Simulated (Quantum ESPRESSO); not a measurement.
# SrO (Fm-3m): modes at Γ and the response to a field, part 2 of 4

Which modes does SrO (Fm-3m) have at the zone centre?

Quantum ESPRESSO 7.5; DFT LDA, scalar-relativistic, plane waves, PseudoDojo norm-conserving pseudopotentials.

So far. Step 2 (A first look): A gap of 3.2 eV opens on this mesh, so the crystal is taken as an insulator; the start stands at -4.0 GPa. Step 4 (Self-consistent run for the response): The cell stands at 0.002 GPa, close enough for phonons.

The database entry behind the starting cell differs from later determinations by our own check (about 0.5 % short), so it need not match the best structure at ambient conditions.

## 5. Zone-centre response

At q = 0 one unit cell holds all displacements; symmetry groups them into irreducible representations that are solved one by one. The response to a field gives ε∞ and the Born charges, which polar modes need.

Input file ph.in:

```
phonons
&INPUTPH
  prefix = 'x'
  outdir = './tmp'
  fildyn = 'g.dyn'
  tr2_ph = 1.0d-18
  epsil  = .true.
/
0.000000000000 0.000000000000 0.000000000000
```

On the command line:

```bash
$ OMP_NUM_THREADS=1 mpirun -n 4 ph.x -nk 4 -in ph.in > ph.out
```

The program printed:

```text
[banners, grids, parts of the stress and lines that vanish by symmetry left out]
[banner, memory and clock lines left out]
Program PHONON v.7.5

     ./tmp/x.save/

     IMPORTANT: XC functional enforced from input :
     Exchange-correlation= PW
                           (   1   4   0   0   0   0   0)
     Any further DFT definition will be discarded
     Please, verify this is what you really want

     G-vector sticks info

     Reading collected, re-writing distributed wavefunctions in ./tmp/

     Number and degeneracy of irreps per q-point
       N         xq(1)         xq(2)         xq(3)   N irreps
       1   0.000000000   0.000000000   0.000000000       2
        3   3

     Calculation of q =    0.0000000   0.0000000   0.0000000

     phonons

     bravais-lattice index     =            0
     lattice parameter (alat)  =       6.7627  a.u.
     unit-cell volume          =     218.6960 (a.u.)^3
     number of atoms/cell      =            2
     number of atomic types    =            2
     kinetic-energy cut-off    =      92.0000  Ry
     charge density cut-off    =     368.0000  Ry
     convergence threshold     =      1.0E-18
     beta                      =       0.7000
     number of iterations used =            4
     Exchange-correlation= PW
                           (   1   4   0   0   0   0   0)

     celldm(1)=    6.76268  celldm(2)=    0.00000  celldm(3)=    0.00000
     celldm(4)=    0.00000  celldm(5)=    0.00000  celldm(6)=    0.00000

     crystal axes: (cart. coord. in units of alat)
               a(1) = ( -0.7071  0.0000  0.7071 )
               a(2) = (  0.0000  0.7071  0.7071 )
               a(3) = ( -0.7071  0.7071  0.0000 )

     reciprocal axes: (cart. coord. in units 2 pi/alat)
               b(1) = ( -0.7071 -0.7071  0.7071 )
               b(2) = (  0.7071  0.7071  0.7071 )
               b(3) = ( -0.7071  0.7071 -0.7071 )

     Atoms inside the unit cell:

     Cartesian axes

     site n.  atom      mass           positions (alat units)
        1  Sr     87.6200   tau(    1) = (   -0.70711    0.70711    0.70711  )
        2  O      15.9990   tau(    2) = (    0.00000    0.00000    0.00000  )

     Computing dynamical matrix for
                    q = (   0.0000000   0.0000000   0.0000000 )

     49 Sym.Ops. (with q -> -q+G )

     G cutoff =  426.3097  (  26229 G-vectors)     FFT grid: ( 45, 45, 45)
     number of k points=    29
                       cart. coord. in units 2pi/alat
        k(    1) = (   0.0000000   0.0000000   0.0000000), wk =   0.0039062
        k(    2) = (  -0.0883883   0.0883883  -0.0883883), wk =   0.0312500
        k(    3) = (  -0.1767767   0.1767767  -0.1767767), wk =   0.0312500
        [... further k-points left out ...]

     PseudoPot. # 1 for Sr read from file:
     ./pseudo/Sr.upf
     Pseudo is Norm-conserving + core correction, Zval = 10.0
     Using radial grid of 1812 points,  6 beta functions with:
                l(1) =   0
                l(2) =   0
                l(3) =   1
                l(4) =   1
                l(5) =   2
                l(6) =   2

     PseudoPot. # 2 for O  read from file:
     ./pseudo/O.upf
     Pseudo is Norm-conserving + core correction, Zval =  6.0
     Using radial grid of  926 points,  5 beta functions with:
                l(1) =   0
                l(2) =   0
                l(3) =   1
                l(4) =   1
                l(5) =   2

     Mode symmetry, O_h (m-3m)  point group:

     Electric field:
     Dielectric constant
     Born effective charges as d Force / d E

     Atomic displacements:
     There are    2 irreducible representations

     Representation     1      3 modes -  To be done

     Representation     2      3 modes -  To be done

     Alpha used in Ewald sum =   2.8000

     Electric Fields Calculation

      iter #   1   av.it.:   6.9
      thresh= 1.000E-02 alpha_mix =  0.700 |ddv_scf|^2 =  3.493E-08

      iter #   2   av.it.:  12.7
      thresh= 1.869E-05 alpha_mix =  0.700 |ddv_scf|^2 =  2.056E-09

      iter #   3   av.it.:  12.4
      thresh= 4.534E-06 alpha_mix =  0.700 |ddv_scf|^2 =  5.095E-11

      iter #   4   av.it.:  12.6
      thresh= 7.138E-07 alpha_mix =  0.700 |ddv_scf|^2 =  1.626E-12

      iter #   5   av.it.:  12.1
      thresh= 1.275E-07 alpha_mix =  0.700 |ddv_scf|^2 =  4.710E-14

      iter #   6   av.it.:  12.2
      thresh= 2.170E-08 alpha_mix =  0.700 |ddv_scf|^2 =  1.544E-16

      iter #   7   av.it.:  12.4
      thresh= 1.243E-09 alpha_mix =  0.700 |ddv_scf|^2 =  7.292E-18

      iter #   8   av.it.:  12.7
      thresh= 2.700E-10 alpha_mix =  0.700 |ddv_scf|^2 =  5.788E-21

     End of electric fields calculation

          Dielectric constant in cartesian axis

          (       3.862308404      -0.000000000      -0.000000000 )
          (      -0.000000000       3.862308404       0.000000000 )
          (      -0.000000000       0.000000000       3.862308404 )

          Effective charges (d Force / dE) in cartesian axis without acoustic sum rule applied (asr)

           atom    1  Sr    Mean Z*:        2.47556
      Ex  (        2.47556       -0.00000       -0.00000 )
      Ey  (       -0.00000        2.47556        0.00000 )
      Ez  (       -0.00000       -0.00000        2.47556 )
           atom    2  O     Mean Z*:       -2.47586
      Ex  (       -2.47586        0.00000       -0.00000 )
      Ey  (        0.00000       -2.47586       -0.00000 )
      Ez  (       -0.00000       -0.00000       -2.47586 )

          Effective charges Sum: Mean:       -0.00030
             -0.00030       -0.00000       -0.00000
              0.00000       -0.00030       -0.00000
             -0.00000        0.00000       -0.00030

          Effective charges (d Force / dE) in cartesian axis with asr applied:
           atom    1  Sr    Mean Z*:        2.47571
      E*x (        2.47571       -0.00000        0.00000 )
      E*y (       -0.00000        2.47571        0.00000 )
      E*z (        0.00000        0.00000        2.47571 )
           atom    2  O     Mean Z*:       -2.47571
      E*x (       -2.47571        0.00000       -0.00000 )
      E*y (        0.00000       -2.47571       -0.00000 )
      E*z (       -0.00000       -0.00000       -2.47571 )

     Representation #   1 modes #   1   2   3

     Self-consistent Calculation

      iter #   1   av.it.:   7.0
      thresh= 1.000E-02 alpha_mix =  0.700 |ddv_scf|^2 =  4.976E-07

      iter #   2   av.it.:  12.9
      thresh= 7.054E-05 alpha_mix =  0.700 |ddv_scf|^2 =  1.243E-08

      iter #   3   av.it.:  13.1
      thresh= 1.115E-05 alpha_mix =  0.700 |ddv_scf|^2 =  2.214E-10

      iter #   4   av.it.:  12.9
      thresh= 1.488E-06 alpha_mix =  0.700 |ddv_scf|^2 =  5.705E-12

      iter #   5   av.it.:  13.0
      thresh= 2.389E-07 alpha_mix =  0.700 |ddv_scf|^2 =  9.283E-14

      iter #   6   av.it.:  12.7
      thresh= 3.047E-08 alpha_mix =  0.700 |ddv_scf|^2 =  1.608E-16

[...]
End of self-consistent calculation

     Convergence has been achieved

     Representation #   2 modes #   4   5   6

     Self-consistent Calculation

[...]
iter #   2   av.it.:  12.9
      thresh= 6.168E-05 alpha_mix =  0.700 |ddv_scf|^2 =  2.541E-08

      iter #   3   av.it.:  12.8
      thresh= 1.594E-05 alpha_mix =  0.700 |ddv_scf|^2 =  3.612E-10

      iter #   4   av.it.:  12.6
      thresh= 1.900E-06 alpha_mix =  0.700 |ddv_scf|^2 =  4.152E-13

      iter #   5   av.it.:  12.7
      thresh= 6.443E-08 alpha_mix =  0.700 |ddv_scf|^2 =  8.046E-15

      iter #   6   av.it.:  12.8
      thresh= 8.970E-09 alpha_mix =  0.700 |ddv_scf|^2 =  1.665E-16

      iter #   7   av.it.:  13.0
      thresh= 1.290E-09 alpha_mix =  0.700 |ddv_scf|^2 =  3.880E-18

      iter #   8   av.it.:  12.9
      thresh= 1.970E-10 alpha_mix =  0.700 |ddv_scf|^2 =  2.770E-20

     End of self-consistent calculation

     Convergence has been achieved

     Number of q in the star =    1
     List of q in the star:
          1   0.000000000   0.000000000   0.000000000

          Dielectric constant in cartesian axis

          (       3.862308404      -0.000000000      -0.000000000 )
          (      -0.000000000       3.862308404       0.000000000 )
          (      -0.000000000       0.000000000       3.862308404 )

          Effective charges (d Force / dE) in cartesian axis without acoustic sum rule applied (asr)

           atom    1  Sr    Mean Z*:        2.47556
      Ex  (        2.47556       -0.00000       -0.00000 )
      Ey  (       -0.00000        2.47556        0.00000 )
      Ez  (       -0.00000       -0.00000        2.47556 )
           atom    2  O     Mean Z*:       -2.47586
      Ex  (       -2.47586        0.00000       -0.00000 )
      Ey  (        0.00000       -2.47586       -0.00000 )
      Ez  (       -0.00000       -0.00000       -2.47586 )

          Effective charges Sum: Mean:       -0.00030
             -0.00030       -0.00000       -0.00000
              0.00000       -0.00030       -0.00000
             -0.00000        0.00000       -0.00030

          Effective charges (d Force / dE) in cartesian axis with asr applied:
           atom    1  Sr    Mean Z*:        2.47571
      E*x (        2.47571       -0.00000        0.00000 )
      E*y (       -0.00000        2.47571        0.00000 )
      E*z (        0.00000        0.00000        2.47571 )
           atom    2  O     Mean Z*:       -2.47571
      E*x (       -2.47571        0.00000       -0.00000 )
      E*y (        0.00000       -2.47571       -0.00000 )
      E*z (       -0.00000       -0.00000       -2.47571 )

     Diagonalizing the dynamical matrix

     q = (    0.000000000   0.000000000   0.000000000 )

 **************************************************************************
     freq (    1) =       0.024760 [THz] =       0.825903 [cm-1]
     freq (    2) =       0.024760 [THz] =       0.825903 [cm-1]
     freq (    3) =       0.024760 [THz] =       0.825903 [cm-1]
     freq (    4) =       6.496456 [THz] =     216.698438 [cm-1]
     freq (    5) =       6.496456 [THz] =     216.698438 [cm-1]
     freq (    6) =       6.496456 [THz] =     216.698438 [cm-1]
 **************************************************************************

     Mode symmetry, O_h (m-3m)  point group:

     freq (   1-   3) =          0.8  [cm-1]   --> T_1u G_15  G_4- I
     freq (   4-   6) =        216.7  [cm-1]   --> T_1u G_15  G_4- I
```

Elapsed: 2.3 min, on 4 MPI ranks of Arm Neoverse V1, shared host.

This step gave:

* miss of the charge sum rule: 3.00e-4 e
* largest acoustic frequency at the zone centre before the sum rule: 0.83 cm⁻¹
* highest optical zone-centre mode (no LO-TO term): 216.7 cm⁻¹
* lowest optical zone-centre mode: 216.7 cm⁻¹
* mean high-frequency dielectric constant: 3.862
* largest Born charge in size (third of the trace): 2.476 e

Born charge (rows field, columns displacement), before the sum rule (e), principal values of the symmetric part by kind of site:

```csv
atom,atoms with these values,low,middle,high,mean
Sr1,1,2.48,2.48,2.48,2.48
O2,1,-2.48,-2.48,-2.48,-2.48
```

In full for Sr1:

```
2.48 0.00 0.00
0.00 2.48 0.00
0.00 0.00 2.48
```

High-frequency dielectric tensor:

```
3.86 0.00 0.00
0.00 3.86 0.00
0.00 0.00 3.86
```

The acoustic modes at Γ come out as far as 0.8 cm⁻¹ from zero, where they should vanish, a small numerical error; the Born charges miss their sum rule by 3.0e-4 e, which is good.

## 6. Modes with the sum rule

A rigid shift of the crystal must cost nothing, but grids and finite bases break this; the acoustic sum rule is imposed before the matrix is diagonalised again. With Born charges the intensities follow, and the static dielectric tensor.

Input file dynmat.in:

```
&INPUT
  fildyn = 'g.dyn'
  asr    = 'simple'
  fileig = 'dynmat.eig'
  lperm  = .true.
/
```

On the command line:

```bash
$ dynmat.x -in dynmat.in > dynmat.out
```

The program printed:

```text
[banner, memory and clock lines left out]
Program DYNMAT v.7.5

     Reading Dynamical Matrix from file g.dyn
     ...Force constants read
     ...epsilon and Z* read
     A direction for q was not specified:TO-LO splitting will be absent

     Polarizability (A^3 units)
     multiply by 0.511744 for Clausius-Mossotti correction
         7.381604   -0.000000   -0.000000
        -0.000000    7.381604    0.000000
        -0.000000    0.000000    7.381604

     IR activities are in (D/A)^2/amu units

# mode   [cm-1]    [THz]      IR
    1      0.00    0.0000    0.0000
    2      0.00    0.0000    0.0000
    3      0.00    0.0000    0.0000
    4    216.69    6.4961   10.4523
    5    216.69    6.4961   10.4523
    6    216.69    6.4961   10.4523

Electronic dielectric permittivity tensor (relative, adimensional)
         3.862308   -0.000000   -0.000000
        -0.000000    3.862308    0.000000
        -0.000000    0.000000    3.862308

 ... with zone-center polar mode contributions
        18.512789    0.000000    0.000000
         0.000000   18.512789    0.000000
         0.000000    0.000000   18.512789
```

Run time: 0.45 s. Hardware: 1 thread.

This step gave:

```yaml
mean_static_dielectric_constant: 18.51
```

Unit eigenvectors of the mass-weighted matrix after the sum rule; no LO-TO term. Modes at Γ, with each element's share of the kinetic energy:

```csv
mode,frequency (cm⁻¹),symmetry,Sr %,O %
1,0.0,acoustic,85,15
2,0.0,acoustic,85,15
3,0.0,acoustic,85,15
4,216.7,T1u,15,85
5,216.7,T1u,15,85
6,216.7,T1u,15,85
```

Displacements in mode 5 (216.7 cm⁻¹), the largest set to 1:
```
Sr1  0.00  0.00 -0.18
O2   0.00  0.00  1.00
```

Degenerate modes summed, no LO-TO term. Lines of the infrared spectrum (strongest = 100):

```csv
position (cm⁻¹),lines merged,label,"IR intensity, relative"
217,3,T1u,100
```

Static dielectric tensor (ions relaxed, fixed cell):

```
18.51  0.00  0.00
 0.00 18.51  0.00
 0.00  0.00 18.51
```

The rule moves no optical mode by more than 0.1 cm⁻¹.

## 7. The LO-TO splitting (1 0 0)

A longitudinal polar mode sets up a macroscopic field that stiffens it; the term hangs on the direction from which q goes to zero.

Input file dynmat.in:

```
&INPUT
  fildyn = 'g.dyn'
  asr    = 'simple'
  fileig = 'dynmat.eig'
  q(1)   = 1.0
  q(2)   = 0.0
  q(3)   = 0.0
/
```

On the command line:

```bash
$ dynmat.x -in dynmat.in > dynmat.out
```

The program printed:

```text
[banner, memory and clock lines left out]
Program DYNMAT v.7.5

     Reading Dynamical Matrix from file g.dyn
     ...Force constants read
     ...epsilon and Z* read

     Polarizability (A^3 units)
     multiply by 0.511744 for Clausius-Mossotti correction
         7.381604   -0.000000   -0.000000
        -0.000000    7.381604    0.000000
        -0.000000    0.000000    7.381604

     IR activities are in (D/A)^2/amu units

# mode   [cm-1]    [THz]      IR
    1     -0.00   -0.0000    0.0000
    2     -0.00   -0.0000    0.0000
    3      0.00    0.0000    0.0000
    4    216.69    6.4961   10.4523
    5    216.69    6.4961   10.4523
    6    474.40   14.2222   10.4523
```

It took 0.45 s on 1 thread.

This step gave:

* highest mode moved by the LO-TO term: 474.4 cm⁻¹

Zone-centre frequencies as printed; negative means imaginary. Modes:

```csv
mode,frequency (cm⁻¹)
1,0
2,0
3,0
4,216.7
5,216.7
6,474.4
```

The field moves one mode, from 217 to 474 cm⁻¹; the others stay.

## 8. Ground state, volume × 0.94

Bonds stiffen under compression, so frequencies follow the volume; the atoms are not relaxed anew.

Input file scf.in:

```
&CONTROL
  calculation = 'scf'
  prefix      = 'x'
  outdir      = './tmp'
  pseudo_dir  = './pseudo'
  tprnfor     = .true.
  tstress     = .true.
/
&SYSTEM
  ibrav       = 0
  nat         = 2
  ntyp        = 2
  ecutwfc     = 92.0
  occupations = 'fixed'
  nbnd        = 10
/
&ELECTRONS
  conv_thr         = 1.0d-12
  mixing_beta      = 0.7
  electron_maxstep = 100
/
ATOMIC_SPECIES
 Sr     87.6200  Sr.upf
 O      15.9990  O.upf
CELL_PARAMETERS angstrom
    -2.478833403    0.000000000    2.478833403
     0.000000000    2.478833403    2.478833403
    -2.478833403    2.478833403    0.000000000
ATOMIC_POSITIONS crystal
 Sr     0.500000000   0.500000000   0.500000000
 O      0.000000000   0.000000000   0.000000000
K_POINTS automatic
 8 8 8 0 0 0
```

On the command line:

```bash
$ OMP_NUM_THREADS=1 mpirun -n 4 pw.x -nk 4 -in scf.in > scf.out
```

The program printed:

```text
[banners, grids, parts of the stress and lines that vanish by symmetry left out]
[banner, memory and clock lines left out]
Program PWSCF v.7.5

[...]
kinetic-energy cutoff     =      92.0000  Ry
     charge density cutoff     =     368.0000  Ry
     scf convergence threshold =      1.0E-12
[...]
Exchange-correlation= SLA  PW   NOGX NOGC
                           (   1   4   0   0   0   0   0)
[...]
48 Sym. Ops., with inversion, found
[...]
number of k points=    29
[...]
End of self-consistent calculation
[...]
highest occupied, lowest unoccupied level (ev):     8.9247   11.9713
!    total energy              =    -101.81773871 Ry
[...]
convergence has been achieved in  15 iterations
[...]
atom    1 type  1   force =     0.00000000    0.00000000    0.00000000
     atom    2 type  2   force =     0.00000000   -0.00000000   -0.00000000
     Total force =     0.000000     Total SCF correction =     0.000000
[...]
total   stress  (Ry/bohr**3)                   (kbar)     P=       74.54
[...]
XML data file, charge density, pseudopotentials, collected wavefunctions
```

Wall time 8.7 s (4 MPI ranks); 34 s of CPU time.

Numbers from this step:

| Property | Result |
| --- | --- |
| volume per atom | 15.23 Å³ |
| pressure | 7.454 GPa |
| gap on the k-mesh | 3.047 eV |

[end of part 2 of 4]

[Host names and launcher messages were left out of these logs when they were recorded.]

[Logs are printed without paths, hosts, clocks, repeated set-up lines and the standing remarks that a program may print on its own settings, such as how far it seeks lower states.]

[Hosts, paths, dates, database ids (printed as entryN), source tags and the programs' standing remarks are cut or masked in the printed files.]
